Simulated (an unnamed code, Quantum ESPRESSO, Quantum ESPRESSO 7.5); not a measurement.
# 3 layers of Pd in Al(100), on the host's sites: ballistic transmission

Aim: the zero-bias transmission with pwcond for this junction: 3 layers of Pd in Al(100), on the host's sites.

Main program and level: Quantum ESPRESSO 7.5; plane-wave DFT, PBEsol, GBRV ultrasoft pseudopotentials (cross-check by the unnamed code with PAW datasets).

## (1) The structure

The cell holds 16 atoms: 13 Al and 3 Pd. Its edges and angles: a = 2.857 Å, b = 2.857 Å, c = 31.881 Å, α = 90.0°, β = 90.0°, γ = 90.0°. It derives from Al. Regions: left lead, 6 atoms (6 Al); channel, 4 atoms (3 Pd and 1 Al); right lead, 6 atoms (6 Al). The structure is stacked along c, and the current runs across the ab planes.

Structure file:

```cif
data_structure
_symmetry_space_group_name_H-M 'P 1'
_symmetry_Int_Tables_number 1
_cell_length_a 2.8567
_cell_length_b 2.8567
_cell_length_c 31.8810
_cell_angle_alpha 90.000
_cell_angle_beta 90.000
_cell_angle_gamma 90.000
_cell_volume 260.17
loop_
_atom_site_label
_atom_site_type_symbol
_atom_site_fract_x
_atom_site_fract_y
_atom_site_fract_z
_atom_site_occupancy
Al1 Al 0.00000 0.00000 0.00000 1
Al2 Al 0.50000 0.50000 0.06336 1
Al3 Al 0.00000 0.00000 0.12672 1
Al4 Al 0.50000 0.50000 0.19008 1
Al5 Al 0.00000 0.00000 0.25344 1
Al6 Al 0.50000 0.50000 0.31680 1
Pd7 Pd 0.00000 0.00000 0.37787 1
Pd8 Pd 0.50000 0.50000 0.43664 1
Pd9 Pd 0.00000 0.00000 0.49541 1
Al10 Al 0.50000 0.50000 0.55648 1
Al11 Al 0.00000 0.00000 0.61984 1
Al12 Al 0.50000 0.50000 0.68320 1
Al13 Al 0.00000 0.00000 0.74656 1
Al14 Al 0.50000 0.50000 0.80992 1
Al15 Al 0.00000 0.00000 0.87328 1
Al16 Al 0.50000 0.50000 0.93664 1
```

## (2) SCF with pw.x

One periodic cell holds a stretch of lead, the junction and more lead; the atoms stay as built.

Input file scf.in:

```
&control
  prefix = 'scf'
  outdir = './out'
  pseudo_dir = './pseudo'
  calculation = 'scf'
  tprnfor = .true.
/
&system
  ibrav = 0
  nat = 16
  ntyp = 2
  ecutwfc = 40
  ecutrho = 200
  occupations = 'smearing'
  smearing = 'mv'
  degauss = 0.01
/
&electrons
  conv_thr = 1e-07
  mixing_beta = 0.25
  electron_maxstep = 120
  mixing_mode = 'local-TF'
/
ATOMIC_SPECIES
  Al  26.9815  al_pbesol_v1.uspp.F.UPF
  Pd  106.4200  pd_pbesol_v1.4.uspp.F.UPF
CELL_PARAMETERS angstrom
  2.85671139599365 0.00000000000000 0.00000000000000
  0.00000000000000 2.85671139599365 0.00000000000000
  0.00000000000000 0.00000000000000 31.88104671110676
ATOMIC_POSITIONS crystal
  Al  0.000000000000 0.000000000000 0.000000000000
  Al  0.500000000000 0.500000000000 0.063360529480
  Al  0.000000000000 0.000000000000 0.126721058960
  Al  0.500000000000 0.500000000000 0.190081588441
  Al  0.000000000000 0.000000000000 0.253442117921
  Al  0.500000000000 0.500000000000 0.316802647401
  Pd  0.000000000000 0.000000000000 0.377868431601
  Pd  0.500000000000 0.500000000000 0.436639470520
  Pd  0.000000000000 0.000000000000 0.495410509439
  Al  0.500000000000 0.500000000000 0.556476293638
  Al  0.000000000000 0.000000000000 0.619836823119
  Al  0.500000000000 0.500000000000 0.683197352599
  Al  0.000000000000 0.000000000000 0.746557882079
  Al  0.500000000000 0.500000000000 0.809918411559
  Al  0.000000000000 0.000000000000 0.873278941040
  Al  0.500000000000 0.500000000000 0.936639470520
K_POINTS automatic
  8 8 1 0 0 0
```

Launch:

```
$ OMP_NUM_THREADS=1 mpirun -n 2 pw.x -nk 2 -in scf.in > scf.out
```

The program printed:

```text
Program PWSCF v.7.5 starts
[citation notice left out]

     Parallel version (MPI & OpenMP), running on       2 processor cores
     Number of MPI processes:                 2
     Threads/MPI process:                     1

     MPI processes distributed on     1 nodes
[...]
Current dimensions of program PWSCF are:
     Max number of different atomic species (ntypx) = 10
     Max number of k-points (npk) =  40000
     Max angular momentum in pseudopotentials (lmaxx) =  4
     Message from routine setup:
     using ibrav=0 with symmetry is DISCOURAGED, use correct ibrav instead

     K-points division:     npool     =       2
     Subspace diagonalization in iterative solution of the eigenvalue problem:
     a serial algorithm will be used

     G-vector sticks info
     --------------------
     sticks:   dense  smooth     PW     G-vecs:    dense   smooth      PW
     Sum         465     373    121                83783    60095   10801

     Using Slab Decomposition

     bravais-lattice index     =            0
     lattice parameter (alat)  =       5.3984  a.u.
     unit-cell volume          =    1755.7469 (a.u.)^3
     number of atoms/cell      =           16
     number of atomic types    =            2
     number of electrons       =        87.00
     number of Kohn-Sham states=           53
     kinetic-energy cutoff     =      40.0000  Ry
     charge density cutoff     =     200.0000  Ry
     scf convergence threshold =      1.0E-07
     mixing beta               =       0.2500
     number of iterations used =            8  local-TF  mixing
     Exchange-correlation= SLA  PW   PSX  PSC
                           (   1   4  10   8   0   0   0)

     celldm(1)=   5.398402  celldm(2)=   0.000000  celldm(3)=   0.000000
     celldm(4)=   0.000000  celldm(5)=   0.000000  celldm(6)=   0.000000

     crystal axes: (cart. coord. in units of alat)
               a(1) = (   1.000000   0.000000   0.000000 )
               a(2) = (   0.000000   1.000000   0.000000 )
               a(3) = (   0.000000   0.000000  11.160052 )

     reciprocal axes: (cart. coord. in units 2 pi/alat)
               b(1) = (  1.000000  0.000000  0.000000 )
               b(2) = (  0.000000  1.000000  0.000000 )
               b(3) = (  0.000000  0.000000  0.089605 )

     PseudoPot. # 1 for Al read from file:
     ./pseudo/al_pbesol_v1.uspp.F.UPF
     Pseudo is Ultrasoft + core correction, Zval =  3.0
     Generated by new atomic code, or converted to UPF format
     Using radial grid of  893 points,  3 beta functions with:
                l(1) =   0
                l(2) =   1
                l(3) =   2
     Q(r) pseudized with  8 coefficients,  rinner =    0.900   0.900   0.900
                                                       0.900   0.900

     PseudoPot. # 2 for Pd read from file:
     ./pseudo/pd_pbesol_v1.4.uspp.F.UPF
     Pseudo is Ultrasoft + core correction, Zval = 16.0
     Generated by new atomic code, or converted to UPF format
     Using radial grid of  887 points,  6 beta functions with:
                l(1) =   0
                l(2) =   0
                l(3) =   1
                l(4) =   1
                l(5) =   2
                l(6) =   2
     Q(r) pseudized with  8 coefficients,  rinner =    1.130   1.130   1.130
                                                       1.130   1.130

     atomic species   valence    mass     pseudopotential
     Al                3.00    26.98150     Al( 1.00)
     Pd               16.00   106.42000     Pd( 1.00)

      8 Sym. Ops. (no inversion) found

   Cartesian axes

     site n.     atom                  positions (alat units)
         1        Al     tau(   1) = (   0.0000000   0.0000000   0.0000000  )
         2        Al     tau(   2) = (   0.5000000   0.5000000   0.7071068  )
         3        Al     tau(   3) = (   0.0000000   0.0000000   1.4142136  )
         4        Al     tau(   4) = (   0.5000000   0.5000000   2.1213203  )
         5        Al     tau(   5) = (   0.0000000   0.0000000   2.8284271  )
         6        Al     tau(   6) = (   0.5000000   0.5000000   3.5355339  )
         7        Pd     tau(   7) = (   0.0000000   0.0000000   4.2170312  )
         8        Pd     tau(   8) = (   0.5000000   0.5000000   4.8729190  )
         9        Pd     tau(   9) = (   0.0000000   0.0000000   5.5288069  )
        10        Al     tau(  10) = (   0.5000000   0.5000000   6.2103042  )
        11        Al     tau(  11) = (   0.0000000   0.0000000   6.9174110  )
        12        Al     tau(  12) = (   0.5000000   0.5000000   7.6245177  )
        13        Al     tau(  13) = (   0.0000000   0.0000000   8.3316245  )
        14        Al     tau(  14) = (   0.5000000   0.5000000   9.0387313  )
        15        Al     tau(  15) = (   0.0000000   0.0000000   9.7458381  )
        16        Al     tau(  16) = (   0.5000000   0.5000000  10.4529449  )

     number of k points=    15  Marzari-Vanderbilt smearing, width (Ry)=  0.0100
                       cart. coord. in units 2pi/alat
        k(    1) = (   0.0000000   0.0000000   0.0000000), wk =   0.0312500
        k(    2) = (   0.0000000   0.1250000   0.0000000), wk =   0.1250000
        k(    3) = (   0.0000000   0.2500000   0.0000000), wk =   0.1250000
        k(    4) = (   0.0000000   0.3750000   0.0000000), wk =   0.1250000
        k(    5) = (   0.0000000  -0.5000000   0.0000000), wk =   0.0625000
        k(    6) = (   0.1250000   0.1250000   0.0000000), wk =   0.1250000
        k(    7) = (   0.1250000   0.2500000   0.0000000), wk =   0.2500000
        k(    8) = (   0.1250000   0.3750000   0.0000000), wk =   0.2500000
        k(    9) = (   0.1250000  -0.5000000   0.0000000), wk =   0.1250000
        k(   10) = (   0.2500000   0.2500000   0.0000000), wk =   0.1250000
[...]
k(   15) = (  -0.5000000  -0.5000000   0.0000000), wk =   0.0312500

     Dense  grid:    83783 G-vectors     FFT dimensions: (  25,  25, 288)

     Smooth grid:    60095 G-vectors     FFT dimensions: (  24,  24, 243)

     Estimated max dynamical RAM per process >     269.25 MB

     Estimated total dynamical RAM >     518.04 MB

     Initial potential from superposition of free atoms

     starting charge      85.4694, renormalised to      87.0000

     negative rho (up, down):  2.222E-01 0.000E+00
     Starting wfcs are   88 randomized atomic wfcs

     total cpu time spent up to now is        3.5 secs

     per-process dynamical memory:   132.6 Mb

     Self-consistent Calculation

     iteration #  1     ecut=    40.00 Ry     beta= 0.25
[...]
negative rho (up, down):  2.387E-01 0.000E+00

[...]
total energy              =    -682.85035206 Ry
     estimated scf accuracy    <       5.05517248 Ry

[...]
iteration # 33     ecut=    40.00 Ry     beta= 0.25
[...]
negative rho (up, down):  2.274E-01 0.000E+00

[...]
total energy              =    -682.67251062 Ry
     estimated scf accuracy    <       0.00028109 Ry

     iteration # 34     ecut=    40.00 Ry     beta= 0.25
[...]
negative rho (up, down):  2.275E-01 0.000E+00

[...]
total energy              =    -682.67251486 Ry
     estimated scf accuracy    <       0.00009206 Ry

     iteration # 35     ecut=    40.00 Ry     beta= 0.25
[...]
negative rho (up, down):  2.276E-01 0.000E+00

[...]
total energy              =    -682.67252734 Ry
     estimated scf accuracy    <       0.00005699 Ry

     iteration # 36     ecut=    40.00 Ry     beta= 0.25
[...]
negative rho (up, down):  2.277E-01 0.000E+00

[...]
total energy              =    -682.67253082 Ry
     estimated scf accuracy    <       0.00000603 Ry

     iteration # 37     ecut=    40.00 Ry     beta= 0.25
[...]
negative rho (up, down):  2.276E-01 0.000E+00

[...]
total energy              =    -682.67253100 Ry
     estimated scf accuracy    <       0.00000139 Ry

     iteration # 38     ecut=    40.00 Ry     beta= 0.25
[...]
negative rho (up, down):  2.276E-01 0.000E+00

[...]
total energy              =    -682.67253097 Ry
     estimated scf accuracy    <       0.00000056 Ry

     iteration # 39     ecut=    40.00 Ry     beta= 0.25
[...]
negative rho (up, down):  2.276E-01 0.000E+00

[...]
total energy              =    -682.67253100 Ry
     estimated scf accuracy    <       0.00000019 Ry

     iteration # 40     ecut=    40.00 Ry     beta= 0.25
[...]
negative rho (up, down):  2.276E-01 0.000E+00

[...]
End of self-consistent calculation

          k = 0.0000 0.0000 0.0000 (  7585 PWs)   bands (ev):

   -40.3976 -40.3698 -40.1800 -40.1800 -40.1685 -40.1685 -39.8726 -39.8555
   -39.8555  -1.5391  -1.3870  -1.1467  -0.8204  -0.4251   0.1029   0.6756
     1.3703   1.9998   2.8919   3.2122   4.3741   4.4290   4.7429   4.9981
     5.6365   5.7079   6.5669   6.8381   6.9014   6.9845   6.9845   7.7278
     7.7278   8.2438   8.4156   8.6302   8.9437   9.1637   9.1637   9.3195
     9.4275  10.9536  11.5813  13.4227  14.5056  14.9371  15.0900  15.1825
    15.1826  15.3209  15.3209  15.3360  15.5387

          k = 0.0000 0.1250 0.0000 (  7555 PWs)   bands (ev):

   -40.3918 -40.3719 -40.1996 -40.1955 -40.1766 -40.1668 -39.8749 -39.8689
   -39.8554  -1.2560  -1.1043  -0.8644  -0.5393  -0.1443   0.3815   0.9558
     1.6451   2.2884   3.1631   3.5148   4.6366   4.6405   4.9511   5.1926
     5.7617   5.9307   6.5186   6.8042   6.9883   7.0343   7.2122   7.5636
     7.6903   8.2437   8.2921   8.3252   8.5690   9.1891   9.2972   9.3149
     9.9376  11.5424  11.7045  11.7998  11.8731  12.1584  12.4152  12.7957
    13.3143  13.8325  13.9034  14.5906  14.7704

          k = 0.0000 0.2500 0.0000 (  7547 PWs)   bands (ev):

   -40.3783 -40.3776 -40.2576 -40.2471 -40.1684 -40.1625 -39.9198 -39.8632
   -39.8552  -0.4094  -0.2591  -0.0211   0.3000   0.6932   1.2110   1.7870
     2.4566   3.1293   3.9318   4.3361   4.9386   5.1828   5.4745   5.8046
     6.0288   6.5394   6.5940   6.7447   7.0920   7.2482   7.3902   7.4017
     7.8692   7.9040   7.9510   8.0426   8.3473   8.5046   8.7602   9.0510
     9.0534   9.1104   9.3903   9.5388  10.0494  10.1882  10.7035  10.7319
    11.3491  12.1227  12.6094  12.7165  13.0434

          k = 0.0000 0.3750 0.0000 (  7509 PWs)   bands (ev):

   -40.3867 -40.3624 -40.3173 -40.2951 -40.1601 -40.1583 -39.9617 -39.8605
   -39.8551   0.9914   1.1387   1.3720   1.6838   2.0695   2.5682   3.1337
     3.7454   4.4245   4.7333   4.9076   5.3070   5.3858   5.5716   5.5961
     5.7518   5.8554   6.0553   6.2797   6.4185   6.7504   6.8490   6.9690
     6.9845   7.1791   7.2250   7.5179   7.5935   7.7059   7.9130   7.9254
     7.9338   8.7083   8.9141   9.0494   9.0683   9.3102   9.5291   9.9283
    10.2328  11.1526  11.5394  11.6873  12.2009

          k = 0.0000-0.5000 0.0000 (  7502 PWs)   bands (ev):

   -40.3906 -40.3532 -40.3443 -40.3154 -40.1567 -40.1565 -39.9780 -39.8600
   -39.8551   2.9275   2.9322   3.0601   3.0779   3.2589   3.3089   3.5358
     3.6087   3.8431   3.9891   4.3147   4.3949   4.6142   4.8860   5.0520
     5.2210   5.3501   5.8327   5.9015   6.2154   6.4242   6.5214   6.8725
     6.8852   6.9070   6.9946   7.3201   7.4548   7.5553   7.5786   7.8336
     8.0032   8.7542   8.8051   9.0614   9.0918   9.1952   9.2375   9.9841
    10.4569  10.5422  10.9257  11.2316  11.4619

          k = 0.1250 0.1250 0.0000 (  7535 PWs)   bands (ev):

   -40.3864 -40.3726 -40.2009 -40.1980 -40.1933 -40.1879 -39.8757 -39.8733
   -39.8664  -0.9733  -0.8220  -0.5827  -0.2587   0.1357   0.6594   1.2345
     1.9193   2.5728   3.4351   3.8150   4.8727   4.9170   5.1741   5.3443
     5.9145   6.0821   6.5914   6.7340   6.8455   6.9983   7.4689   7.6064
     7.6586   7.8020   7.9814   8.5798   8.6439   9.1009   9.1362   9.7273
    10.2592  11.4007  11.5527  11.7933  12.0100  12.1127  12.1244  12.5162
    12.8788  13.0400  13.0424  13.2970  13.4889

[...]
the Fermi energy is     9.5381 ev

!    total energy              =    -682.67253092 Ry
     estimated scf accuracy    <       0.00000010 Ry
     smearing contrib. (-TS)   =       0.00141023 Ry
     internal energy E=F+TS    =    -682.67394116 Ry

     The total energy is F=E-TS. E is the sum of the following terms:
     one-electron contribution =   -4808.14560174 Ry
     hartree contribution      =    2451.31009495 Ry
     xc contribution           =    -148.64583567 Ry
     ewald contribution        =    1822.80740131 Ry

     convergence has been achieved in  40 iterations

     negative rho (up, down):  2.276E-01 0.000E+00

     Forces acting on atoms (cartesian axes, Ry/au):

     atom    1 type  1   force =     0.00000000    0.00000000    0.00227363
     atom    2 type  1   force =     0.00000000    0.00000000   -0.00272551
     atom    3 type  1   force =     0.00000000    0.00000000    0.00223984
     atom    4 type  1   force =     0.00000000    0.00000000    0.00143770
     atom    5 type  1   force =     0.00000000    0.00000000   -0.00388891
     atom    6 type  1   force =     0.00000000    0.00000000    0.06148656
     atom    7 type  2   force =     0.00000000    0.00000000   -0.06333147
     atom    8 type  2   force =     0.00000000    0.00000000   -0.00002501
     atom    9 type  2   force =     0.00000000    0.00000000    0.06328594
     atom   10 type  1   force =     0.00000000    0.00000000   -0.06148075
     atom   11 type  1   force =     0.00000000    0.00000000    0.00389809
     atom   12 type  1   force =     0.00000000    0.00000000   -0.00142015
     atom   13 type  1   force =     0.00000000    0.00000000   -0.00222811
     atom   14 type  1   force =     0.00000000    0.00000000    0.00272940
     atom   15 type  1   force =     0.00000000    0.00000000   -0.00226219
     atom   16 type  1   force =     0.00000000    0.00000000    0.00001095

     Total force =     0.125084     Total SCF correction =     0.001780

[...]
=------------------------------------------------------------------------------=
   JOB DONE.
=------------------------------------------------------------------------------=
```

Run time: 4.2 min. Hardware: 2 MPI ranks of Arm Neoverse V2, shared host; peak memory 0.59 GiB; 8.4 min of CPU time.

Read from the output:

- free energy: -9288.2330 eV
- Fermi energy: 9.538 eV

The program's own clock; routines nest. Time by routine:

| routine | wall time (s) | calls |
| --- | --- | --- |
| PWSCF | 250.4 | 1 |
| electrons | 245.7 | 1 |
| c_bands | 201.7 | 40 |
| cegterg | 184 | 320 |
| h_psi | 123.5 | 1129 |
| fftw | 95 | 103134 |
| vloc_psi | 86.54 | 1129 |
| sum_band | 31.56 | 40 |
| calbec | 26.27 | 1481 |
| h_psi:calbec | 18.43 | 1129 |
| add_vuspsi | 18.28 | 1129 |
| s_psi | 18.24 | 1129 |
| newd | 5.69 | 41 |
| mix_rho | 4.61 | 40 |

The run needed 40 iterations to bring the estimated error under 1e-07 Ry; the largest force on any atom, held or free, is 1.63 eV/Å.

(Continued in part 2 of 4.)

[Logs are printed without paths, hosts, clocks, repeated set-up lines and the standing remarks that a program may print on its own settings, such as how far it seeks lower states.]

[Hosts, paths, dates, database ids (printed as entryN), source tags and the programs' standing remarks are cut or masked in the printed files.]

[Maps of the electrostatic potential energy from the unnamed code leave out the sawtooth potential of an applied field or a dipole correction, so their vacuum need not be flat; planar profiles and work functions include it.]
